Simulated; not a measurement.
**Structure search for AlGaO3**

The calculation used DFT PBE, scalar-relativistic, plane waves, PAW. Settings: cutoff 420 eV, Γ-centred meshes spaced at most about 0.3 Å⁻¹ (2π included), Gaussian smearing. No spin polarisation.

Formation energies are uncorrected and refer to the elements' standard structures at the same level (O₂ as a molecule).

Temperature and zero-point effects are left out. Only the structures computed here compete, so a lower one can exist. Kohn–Sham gaps at this level usually fall short of measured ones.

Invented guesses were relaxed alike, and ends that match in structure were merged. ΔE counts from the first row. Coordination counts O atoms around Al and Ga (those within 1.25 times the shortest such distance or 1.15 times the sum of covalent radii; a plus sign parts nearer from farther groups). The ends were matched against large subsets of the Crystallography Open Database and the Materials Project, so a missing match doesn't prove that a structure is unreported.

```
#                         reached from     type and space group  atoms  Å³/atom  coordination  ΔE (meV/atom)  gap on mesh (eV)  in databases                                                checks
1     Al/Ga ordered on a cell of Ga2O3  ilmenite, R-3 (No. 148)     10      9.4  Al 6, Ga 3+3              0              3.79      no match                   no imaginary mode on a 2×2×2 q mesh
2  Al and Ga ordered on corundum sites            R3c (No. 161)     10      9.4  Al 6, Ga 3+3              1              3.66      no match  no imaginary mode at Γ (other wave vectors untested)
3  Al and Ga ordered on corundum sites            R32 (No. 155)     10      9.4    Al 6, Ga 6              7              3.78      no match                                                     -
```

The first two are tied within the noise. The first: Space group R-3 (No. 148), trigonal, a = 4.929 Å, c = 13.400 Å. Al is surrounded by 6 O at 1.89–1.98 Å; Ga is surrounded by 3 O at 1.93 Å and 3 O at 2.13 Å; O has 2 Al at 1.89–1.98 Å, 1 Ga at 1.93 Å and 1 Ga at 2.13 Å. Its energy over the elements is −2.381 eV/atom. A negative formation energy is needed for stability but isn't enough: competing phases decide. An observed structure of this formula, if there is one, may be missing.

```xyz
10
Lattice="2.4645 1.4229 4.4666 -2.4645 1.4229 4.4666 0.0000 -2.8458 4.4666" Properties=species:S:1:pos:R:3 pbc="T T T"
Al    0.0000    0.0000    4.6745
Al    0.0000    0.0000    8.7254
Ga    0.0000    0.0000    1.8843
Ga    0.0000    0.0000   11.5156
O    -0.7108   -1.5216    7.8576
O    -0.9623    1.3764    7.8576
O     1.6732    0.1452    7.8576
O     0.7108    1.5216    5.5424
O     0.9623   -1.3764    5.5424
O    -1.6732   -0.1452    5.5424
```

The second: Space group R3c (No. 161), trigonal, a = 4.933 Å, c = 13.337 Å. Around Al lie 6 O at 1.89–1.99 Å; around Ga lie 3 O at 1.93 Å and 3 O at 2.12 Å; O has 2 Al at 1.89–1.99 Å, 1 Ga at 1.93 Å and 1 Ga at 2.12 Å. Counting O atoms around Al and Ga, the first and the second both have Al 6, Ga 3+3. Shaken at random and relaxed again, row 1 came back. Shaken at random and relaxed again, row 2 came back. Cells without such a test can be saddle points.

All three structures are orderings of Al and Ga on the corundum cation sites, and they span only 7 meV/atom. Both cations are trivalent, so exchanging them costs little electrostatic energy. What remains is mainly strain from the somewhat larger Ga, whose filled 3d shell keeps the mismatch with Al modest. The two lowest orderings pair Al with Ga across shared octahedral faces, whereas the R32 one pairs like with like, which probably accommodates the size difference less well. Such small differences suggest that a corundum-type sample made at high temperature would be largely disordered on the cation sites.

The ranking doesn't establish corundum as the ground-state framework. At this composition the monoclinic β-Ga2O3 type is well known, with Ga preferring the tetrahedral and Al the octahedral sites. No structure with four-coordinate Ga appears in the table, so the octahedral preference seen here most likely reflects the search's coverage rather than the chemistry of Ga.
